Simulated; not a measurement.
Level of theory: DFT PBE, scalar-relativistic, plane waves, PAW. Cutoff 420 eV, Γ-centred meshes of about 0.25 Å⁻¹ or finer for metals and 0.3 Å⁻¹ for insulators (2π included), Gaussian smearing. No spin polarisation.

Temperature and zero-point effects are left out.

Two forms of Hf₄H₃ were relaxed alike.

1. Space group R-3m (No. 166), trigonal, a = 3.201 Å, c = 31.465 Å. Hf on its first site has 6 H at 2.26–2.27 Å and 12 Hf at 3.20–3.23 Å; Hf on its second site has 3 H at 2.29 Å and 12 Hf at 3.16–3.23 Å; around H on a site of symmetry 3m lie 6 Hf at 2.26–2.29 Å; H on a site of symmetry -3m has 6 Hf at 2.27 Å.

2. Space group Cmmm (No. 65), orthorhombic, a = 6.347 Å, b = 9.268 Å, c = 3.162 Å. Hf on a site of symmetry 2mm is surrounded by 4 H at 2.26–2.32 Å and 12 Hf at 3.11–3.25 Å; around Hf on a site of symmetry m2m lie 5 H at 2.24–2.34 Å and 12 Hf at 3.16–3.25 Å; around H on a site of symmetry 2/m lie 6 Hf at 2.24–2.32 Å; H on a site of symmetry mmm has 6 Hf at 2.26–2.34 Å.

Question: Which form is favoured at zero pressure, and by what margin per atom?

Answer: They are level within the accuracy (under 1 meV/atom apart). Cell 1 has space group R-3m (No. 166), 13.3 Å³/atom and no gap on its mesh; cell 2 has space group Cmmm (No. 65), 13.3 Å³/atom and no gap. Counting H atoms around Hf (those within 1.25 times the shortest such distance or 1.15 times the sum of covalent radii, 1.27 where that leaves under three; a slash parts the counts of unlike sites), cell 1 has Hf 3/6 and cell 2 has Hf 4/5. Both come from trial cells of a structure search, whose lowest cell (P-42m, 14.2 Å³/atom) lies 111 meV/atom below the lower of the two.

The k mesh leaves some 4 meV/atom of noise in the energy of each metallic cell. Spin–orbit coupling, which can matter for Hf, is left out. With hydrogen, zero-point motion can shift such differences by 10 meV/atom or more. Cells relaxed within their symmetry can be saddle points. Some candidate types were left out of the draw beforehand, so a known form may be missing.

Run times: 3 of the runs behind this (PBE cell relaxation; inputs of 7 atoms) took 2.6 to 5 min of wall time each, on one thread of AMD EPYC 7R43 (Zen 3). Launch command: `dft run input.yaml --threads 1 --pin off --max-ram 2560MiB --backend cpu --events-out ev --progress --plain --runs-dir out`. The hosts were shared, and the program was a development build.
